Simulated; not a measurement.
YGaSnH, a known structure type with other elements, at an estimated volume

```
H Sn Ga Y
1.0
     2.22701    3.85729    0.00000
    -2.22701    3.85729    0.00000
     0.00000    0.00000    5.04586
H Sn Ga Y
1 1 1 1
Direct
  0.66670 0.66660 0.96400
  0.33330 0.33340 0.44650
  0.66670 0.66660 0.61640
  0.00000 0.00000 0.00000
```

The numbers come from plane-wave PAW DFT: r2SCAN, no spin polarisation, 500 eV, 9×9×7 Γ-centred k points, fermi-dirac occupations (width 0.1 eV). Nothing was relaxed.

Question: What does the stress say?

Answer: The pressure is -5.8 GPa (compression positive), so with the atoms held at these fractions the cell would first shrink. The principal stresses -6.5, -6.5, -4.5 GPa differ, so its shape would change too.

Question: Which atom feels the largest force, and which way?

Answer: The largest is on H1: 0.42 eV/Å, components (0.00, 0.00, 0.42). It makes 180° with the line to a nearest neighbour, Ga3 at 1.75 Å, pointing away from it.

Question: Is there a gap?

Answer: It is a metal, with about 2.5 states/eV a cell as the mean within 0.25 eV of the Fermi level, mostly Y d (56 %).

Question: Give the Bader charges.

Answer: Bader charges in e: Y +1.65, Ga -0.23, Sn -0.79, H -0.63. In the mean Y gives up most and Sn takes most.

Origin: a known structure type with other elements, at an estimated volume, so it need not be a known compound.

The run behind this (4 atoms in its input) took 72 s of wall time on one thread (processor not recorded). The program was a development build.
